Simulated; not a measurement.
Method: DFT PBE, scalar-relativistic, plane waves, PAW. All cells share a 420 eV cutoff and Γ-centred k meshes spaced at most about 0.3 Å⁻¹ (about 0.25 or finer for metals, 2π included). No spin polarisation.

Each guess is relaxed in cell and atoms at zero pressure, on a coarse mesh first where it starts far from rest and then on a converged one. The steps can't lower the symmetry of the start, but it can rise. Energies are static (0 K, no zero-point motion).

Two unrelaxed guesses for Ta₂Ru₃:

A.

```cif
data_structure
_symmetry_space_group_name_H-M 'R-3m:H'
_symmetry_Int_Tables_number 166
_cell_length_a 2.7513
_cell_length_b 2.7513
_cell_length_c 33.6959
_cell_angle_alpha 90.000
_cell_angle_beta 90.000
_cell_angle_gamma 120.000
_cell_volume 220.89
loop_
_atom_site_label
_atom_site_type_symbol
_atom_site_symmetry_multiplicity
_atom_site_Wyckoff_symbol
_atom_site_fract_x
_atom_site_fract_y
_atom_site_fract_z
_atom_site_occupancy
Ta1 Ta 6 c 0.00000 0.00000 0.20000 1
Ru1 Ru 6 c 0.33333 0.66667 0.06667 1
Ru2 Ru 3 a 0.00000 0.00000 0.00000 1
```

B.

```cif
data_structure
_symmetry_space_group_name_H-M 'P-3m1'
_symmetry_Int_Tables_number 164
_cell_length_a 2.7649
_cell_length_b 2.7649
_cell_length_c 22.2424
_cell_angle_alpha 90.000
_cell_angle_beta 90.000
_cell_angle_gamma 120.000
_cell_volume 147.26
loop_
_atom_site_label
_atom_site_type_symbol
_atom_site_symmetry_multiplicity
_atom_site_Wyckoff_symbol
_atom_site_fract_x
_atom_site_fract_y
_atom_site_fract_z
_atom_site_occupancy
Ta1 Ta 2 d 0.33333 0.66667 0.35000 1
Ta2 Ta 2 d 0.33333 0.66667 0.55000 1
Ru1 Ru 2 d 0.33333 0.66667 0.95000 1
Ru2 Ru 2 d 0.33333 0.66667 0.15000 1
Ru3 Ru 2 d 0.33333 0.66667 0.75000 1
```

Question: Do they relax into the same structure? If not, which is lower?

Answer: No. B ends lower, by 36 meV/atom. A: R-3m at 14.7 Å³/atom → R-3m at 15.7 Å³/atom; B: P-3m1 at 14.7 Å³/atom → P-3m1 at 15.7 Å³/atom. Counting all near atoms (those within 1.25 times the shortest distance at each site; a plus sign parts nearer from farther groups; a slash parts the counts of unlike sites), the end of A has Ta 12, Ru 12 and the end of B has Ta 12/6+6, Ru 12. End of A. Conventional cell: a = 2.803 Å, c = 34.622 Å. Ta has 6 Ta at 2.80 Å, 3 Ru at 2.83 Å and 3 Ta at 3.07 Å; around Ru on a site of symmetry 3m lie 9 Ru at 2.69–2.80 Å and 3 Ta at 2.83 Å; Ru on a site of symmetry -3m has 12 Ru at 2.69–2.80 Å. End of B. Conventional cell: a = 2.798 Å, c = 23.115 Å. Ta on its first site has 6 Ta at 2.80 Å, 3 Ru at 2.85 Å and 3 Ta at 3.09 Å; Ta on its second site has 6 Ta at 2.80 Å and 6 Ta at 3.09 Å; Ru on its first site is surrounded by 12 Ru at 2.65–2.80 Å; 2 more sites not described.

Ends held by symmetry can be saddle points. Neither end is the lowest form computed: that has Ta and Ru ordered on hcp sites, space group P-6m2 (No. 187) and lies 28 meV/atom below the better end. Even the lowest of the cells shown lies +0.13 eV/atom against the elements. These runs have no spin–orbit coupling, which can matter for Ta. Some candidate types were left out of the draw beforehand, so a known form may be missing.
